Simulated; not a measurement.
La5Si9Ru10 with scf.eigensolver.kind changed

All numbers are calculated (r2SCAN, no spin polarisation, no spin-orbit coupling; PAW set soft_2, 500 eV, k-mesh 3×3×3), not measured. These are the settings of the reference run.

Cell:

```
cell
1.0
    -6.3429   -2.1143    4.9991
    -2.1143    6.3429   -4.9991
     2.1143   -6.3429   -4.9991
La Ru Si
5 10 9
Direct
  0.4012 0.5999 0.8038
  0.9961 0.9985 0.9996
  0.1982 0.8023 0.3982
  0.7997 0.1975 0.5974
  0.6031 0.4031 0.2017
  0.7022 0.0507 0.1544
  0.2996 0.4488 0.3487
  0.5001 0.2464 0.7485
  0.0991 0.6480 0.9457
  0.8970 0.8519 0.5480
  0.5030 0.7542 0.2528
  0.0962 0.1492 0.4505
  0.2996 0.9485 0.8483
  0.9018 0.3485 0.0480
  0.6975 0.5459 0.6463
  0.3950 0.2397 0.4407
  0.6009 0.0407 0.8455
  0.2044 0.4455 0.0443
  0.9983 0.6443 0.6392
  0.7996 0.5478 0.9476
  0.4004 0.9564 0.1555
  0.5987 0.7559 0.5558
  0.1988 0.1549 0.7554
  0.0006 0.3567 0.3567
```

The reference run of this cell is solved again as a single point with these keys changed:

| key | reference run | changed run |
| --- | --- | --- |
| scf.eigensolver.kind | not typed | davidson |

Problem. How far do the results move?

Solution. 

```
                                    quantity  reference run  changed run
energy, changed less reference (meV an atom)              0          0.0
                        largest force (eV/Å)           0.02         0.02
                        gap on the mesh (eV)           0.00         0.00
```

The results hardly move, so this setting matters little here, or the typed value is the one that the program takes anyway. It took 15 iterations from the trained starting density.

Caveats: a single point, atoms not relaxed again.

Run times: 5 timed runs behind this (inputs of 5 to 25 atoms) needed 16 s to 3.8 min of wall time each (median 22 s), on 8 threads of AMD EPYC 7R43 (Zen 3). For example: r2SCAN single point (25 atoms), 16 s; r2SCAN cell relaxation (2 runs, 5 atoms), 22 s each; r2SCAN relaxation (24 atoms), 3.8 min. Launch command: `dft run input.yaml --threads 8 --pin off --max-ram 14336MiB --backend cpu --events-out ev --progress --plain --runs-dir out`. This isn't a like-for-like benchmark. The hosts were shared with other jobs. The program was a development build.
